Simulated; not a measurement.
Level of theory: DFT PBE, scalar-relativistic, plane waves, PAW. Cutoff 420 eV, Γ-centred meshes of about 0.25 Å⁻¹ or finer for metals and 0.3 Å⁻¹ for insulators (2π included), Gaussian smearing. No spin polarisation.

A search for Be2SeO4 relaxed 30 candidates briefly (structure types from databases with the species swapped, cells proposed by chemical analogy and random cells on Wyckoff sites, of up to 14 atoms) and refined the best few, then tested the leader with random kicks and phonons.

Energies over the elements count from the elements' standard structures at the same level (O₂ as a molecule), with no fitted energy shifts.

Task: What is the best cell found for Be2SeO4?

Result: Space group P1 (No. 1), triclinic, a = 2.972 Å, b = 4.432 Å, c = 6.668 Å, α = 96.3°, β = 100.2°, γ = 93.3°. Be on its first site is surrounded by 3 O at 1.58–1.62 Å; Be on its second site is surrounded by 4 O at 1.59–1.73 Å; Se has 3 O at 1.76–1.78 Å; around O on its first site lie 2 Be at 1.73 Å and 1 Se at 1.78 Å; around O on its second site lie 3 Be at 1.59–1.62 Å; 2 more sites not described. It came from a cell built on the sites of a database cell of Ti2VS4 (C2/m), after a further fall when its atoms were moved at random. Its energy over the elements is −1.685 eV/atom, and it has a gap of 3.50 eV on the mesh. Its phonons show no imaginary mode at Γ, the only point computed. With its atoms moved at random it came back.

```cif
data_structure
_symmetry_space_group_name_H-M 'P 1'
_symmetry_Int_Tables_number 1
_cell_length_a 2.9720
_cell_length_b 4.4316
_cell_length_c 6.6680
_cell_angle_alpha 96.342
_cell_angle_beta 100.158
_cell_angle_gamma 93.323
_cell_volume 85.65
loop_
_atom_site_label
_atom_site_type_symbol
_atom_site_fract_x
_atom_site_fract_y
_atom_site_fract_z
_atom_site_occupancy
Be1 Be 0.29502 0.60912 0.65941 1
Be2 Be 0.64823 0.48620 0.32171 1
Se1 Se 0.14675 0.91566 0.07520 1
O1 O 0.12046 0.60759 0.22416 1
O2 O 0.75563 0.56709 0.56461 1
O3 O 0.43021 0.70147 0.89970 1
O4 O 0.60369 0.11288 0.25522 1
```

It is the lowest that this search found, not a proven ground state; larger cells weren't tried, and a mixture of other phases may lie lower. Kohn–Sham gaps at this level usually fall short of measured ones. The reference form of Se is held partly by dispersion forces, which this level lacks. The runs of the search kept here took about 350 CPU minutes on Arm Neoverse N1, a shared host. Some candidate types were left out of the draw beforehand, so a known form may be missing.
